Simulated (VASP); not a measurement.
Runs of VASP 6.6.1 on SnSO. The cell holds a slab with vacuum, 3 atoms: a = 3.440 Å, b = 3.440 Å, c = 32.000 Å, α = 90.00°, β = 90.00°, γ = 120.00°. The cell was built by a generator and needn't be a form met in nature.

```tsv
task	cell	gap on the mesh (eV)	largest force (eV/Å)
single point	P3m1, 109.32 Å³/atom	0.81	(b)
single point	P3m1, 109.33 Å³/atom	0.82	0.06
relaxation of the atoms	atoms relaxed from: biaxial strain +0.070, atoms relaxed	1.23	0.01
single point	biaxial strain +0.070, atoms relaxed	(a)	0.04
```

Alike in all rows: level PBE+D3(BJ); potentials or basis VASP PAW PBE potentials, release 64 (Sn_d, O, S); no spin polarisation; k mesh 9 × 9 × 1; cutoff (eV) 520; smearing gaussian 0.02 eV.

Question: Fill in the values left out.

Answer: (a) 1.22; (b) 0.07.

Caveats: spin-orbit coupling is left out, which moves the levels of the heavy elements.

A k mesh can miss the band edges, and the runs leave out spin-orbit coupling on Sn.

Time and hardware: 4 timed runs behind this (inputs of 3 atoms) needed 1.9 to 6.8 min of wall time each, on one MPI rank of Intel Xeon Platinum 8488C (Sapphire Rapids). The hosts were shared, so the times are rough.
